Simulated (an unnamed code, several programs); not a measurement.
HgTe (wurtzite), relaxed with r2SCAN in the unnamed code (plane waves, PAW): it is hexagonal, P6_3mc (No. 186); conventional cell a = 4.643 Å, c = 7.625 Å, 35.58 Å³ an atom. Hg is surrounded by 4 Te at 2.85 Å; Te is surrounded by 4 Hg at 2.85 Å. The cell was then scaled with its shape and fractional coordinates held, which makes it stiffer than a relaxed compression. Note: simulated data, non-magnetic, for a generated structure that need not be the stable one.

```csv
V (Å³/atom),E (meV/atom)
33.445,17.84
34.513,4.16
35.580,0.00
37.715,14.17
```

Q: Pass a cubic E = c₀ + c₁u + c₂u² + c₃u³, with u = V − 35.313 Å³, through these points.

A: c₀ = 0.23, c₁ = -1.836, c₂ = 3.677, c₃ = -0.2068 (meV and Å³).

Q: Where is the minimum, and what bulk modulus follows?

A: dE/du = 0 at u = +0.255, so V₀ = 35.57 Å³. B = V₀ d²E/dV² = 35.57 × (2c₂ + 6c₃u) = 35.57 × 7.037 = 250 meV/Å³, and 1 meV/Å³ is 0.16022 GPa: 40 GPa. A third-order Birch-Murnaghan fit to all five points gives 35.57 Å³ and 40 GPa.

Q: Predict the energy and the pressure at the withheld volume, 36.647 Å³.

A: With u = +1.334: E ≈ 3.83 meV and P = −dE/dV ≈ -1.10 GPa. The run gives 3.78 meV and, from its stress, -1.09 GPa.

Run times: 5 of the runs behind this (r2SCAN single point; inputs of 4 atoms) took 9.6 to 10 s of wall time each (median 9.7 s), on 2 threads of Arm Neoverse V2. Launch command: `dft run input.yaml --threads 2 --pin off --max-ram 2764MiB --backend cpu --events-out ev --progress --plain --runs-dir out`. The hosts were shared with other jobs. The unnamed code was a development build.
